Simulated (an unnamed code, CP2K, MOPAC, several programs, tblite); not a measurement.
# Cu₂CdSnTe₄ (kesterite) from semi-empirical methods to plane-wave DFT

Cu₂CdSnTe₄ built on the kesterite prototype, relaxed with r2SCAN in the unnamed code, was computed with several methods. The symmetry is I-4 (No. 82, tetragonal); conventional cell a = 6.228 Å, c = 12.468 Å, 30.23 Å³ an atom. Around Cu lie 4 Te at 2.59 Å; around Cu lie 4 Te at 2.57 Å; around Cd lie 4 Te at 2.83 Å; around Sn lie 4 Te at 2.82 Å; around Te lie 2 Cu at 2.57–2.59 Å and 1 Sn at 2.82 Å and 1 Cd at 2.83 Å. The structure was generated, not taken from experiment, and needn't be the ground state; spin polarisation is off.

Space group I-4 (No. 82). a = 6.228 Å, b = 6.228 Å, c = 12.468 Å, α = 90.00°, β = 90.00°, γ = 90.00°

| atom | site | symmetry | x | y | z |
| --- | --- | --- | --- | --- | --- |
| Cu | 2a | -4.. | 0.0000 | 0.0000 | 0.0000 |
| Cu | 2c | -4.. | 0.0000 | 0.5000 | 0.2500 |
| Cd | 2d | -4.. | 0.5000 | 0.0000 | 0.2500 |
| Sn | 2b | -4.. | 0.5000 | 0.5000 | 0.0000 |
| Te | 8g | 1 | 0.2481 | 0.7164 | 0.3745 |

Gaps and times are for a single point on this cell; volume and bulk modulus come from each method's own relaxation or energy curve at fixed shape, which is too stiff where a cell has free coordinates or axes. Times are rough, from shared hosts (Arm Neoverse V2), and each method has its own mesh and cell size. A double dagger marks a value from a curve with shape and coordinates held. PM6 (MOPAC): levels, charges or heat of formation failed a check of plausibility, so no values are given. A star marks a curve whose lowest point is an end point. PM6 (MOPAC), PM7 (MOPAC), GFN1-xTB (tblite), GFN2-xTB (tblite) treat a cluster of cells at its zone centre, which samples few k points: where these miss a band edge, the gap comes out too large for that reason alone. Gaps from k meshes are read at a limited set of points (mesh, symmetry points, PBE's band edges), so each method's own least gap may be somewhat smaller. xTB and the PM methods were fitted mostly to molecules, and can miss a solid's gap by electronvolts. Minimal bases can be far off for gaps. d marks a direct gap, i an indirect one (no mark: not told apart), a dash a value that wasn't computed or didn't pass its checks.

```tsv
method	kind	gap (eV)	own volume (Å³/atom)	bulk modulus (GPa)	atoms computed	processor time
GFN1-xTB (tblite)	tight binding	0.14	29.48‡	66‡	64	–
PM7 (MOPAC)	semi-empirical	6.89	31.91‡	151‡	64	–
light PBE (260 eV, its own mesh)	light plane-wave	overlap 0.03	–	–	8	7.8 s
GFN2-xTB (tblite)	tight binding	0.12	28.81‡	44‡	64	–
PM6 (MOPAC)	semi-empirical	–	–	–	64	–
PBE/SZV (CP2K)	small basis	overlap 0.09	33.75*‡	–	8	–
PBE	semilocal	overlap 0.12	31.14	43‡	8	84 s
PBE/DZVP (CP2K)	small basis	overlap 0.13	31.87‡	42‡	8	–
r2SCAN	semilocal	0.03 d	30.23	49‡	8	3.5 min
```

Volumes against r2SCAN's: PBE +3.0 %.

With PBE the bands overlap or touch, or nearly. Semilocal functionals can close a real gap, so this doesn't show a metal; small gaps of other methods may in turn close between the points read or with spin-orbit coupling, and the solid may be a semimetal.

Spin-orbit coupling is left out, which matters wherever the heavy atoms make up the band edges.
